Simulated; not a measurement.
## ²⁷Al NMR of the central transition in AlSbO3

Cell: a computed structure from the Materials Project (it need not be an observed phase) whose atoms were relaxed with PBE, the cell held.

```
Al Sb O
1.0
     5.11810    0.00000    0.00000
     0.00762    5.50321    0.00000
     0.00809    0.01664   11.53030
Al Sb O
4 4 12
Cartesian
  5.1429 5.0440 8.5262
  2.5510 2.2937 3.0048
  2.5829 3.2254 8.7704
  -0.0094 0.4766 2.7602
  2.5402 0.3882 6.5301
  0.0294 3.1421 5.0009
  5.1054 2.3784 10.7669
  2.5927 5.1306 0.7641
  3.3176 2.5673 4.5704
  4.3780 5.3158 6.9588
  0.7559 0.2067 1.1926
  1.8182 2.9495 10.3365
  2.4401 1.9758 7.5938
  0.1367 4.7280 3.9347
  4.9960 0.7912 9.7025
  2.6924 3.5454 1.8305
  3.3836 0.8302 2.3423
  4.3083 3.5804 9.1857
  0.8260 1.9391 3.4212
  1.7503 4.6901 8.1103
```

Sites (sets of like atoms) are named by element and the number of their first atom in this list.

Computed with an electronic-structure code: DFT, r2SCAN, plane waves and PAW, scalar-relativistic, 500 eV cutoff, Γ-centred 5×4×2 k-points, Fermi–Dirac smearing 0.02 eV.

²⁷Al has I = 5/2 and Q = 146.6 mb (Pyykkö 2018); at 7.05 T its Larmor frequency is ν₀ = 78.3 MHz. Only the quadrupole interaction is simulated: positions count from each site's isotropic chemical shift, and J coupling is left out, as are shift anisotropy and dipolar coupling, which fast spinning averages.

**Question.** What does the ²⁷Al spectrum (fast magic-angle spinning) show for each site?

**Answer.** 

```tsv
site	first shell	C_Q (MHz)	η	P_Q (MHz)	δ_QIS (ppm)	breadth (kHz)
Al1	4 O at 1.72–1.81 Å	-6.02	0.24	6.08	-36.2	6.45
Al2	4 O at 1.72–1.81 Å	-5.97	0.25	6.03	-35.6	6.35
Al4	4 O at 1.72–1.81 Å	-6.05	0.24	6.11	-36.5	6.50
```

δ_QIS = −(ν_Q²/30ν₀²)[I(I+1) − 3/4](1 + η²/3) × 10⁶ ppm with ν_Q = 3|C_Q|/[2I(2I−1)]; it falls as 1/B₀² in ppm, and the breadth as 1/B₀ in kHz.

The largest force is 0.6 eV/Å, so the atoms aren't at the calculated equilibrium and relaxing them would move these values. With these PAW files V_zz is typically within 2 to 3 % of all-electron values, but misses above 10 % occur on Al.

Time and hardware: the run behind this (20 atoms in its input) took 2.2 min of wall time on 2 threads of Arm Neoverse V1, with a peak memory of 1.5 GiB. Command: `dft run input.yaml --threads 2 --pin off --max-ram 5120MiB --backend cpu --events-out ev --progress --plain --runs-dir out`. The host was shared, and the program was a development build.
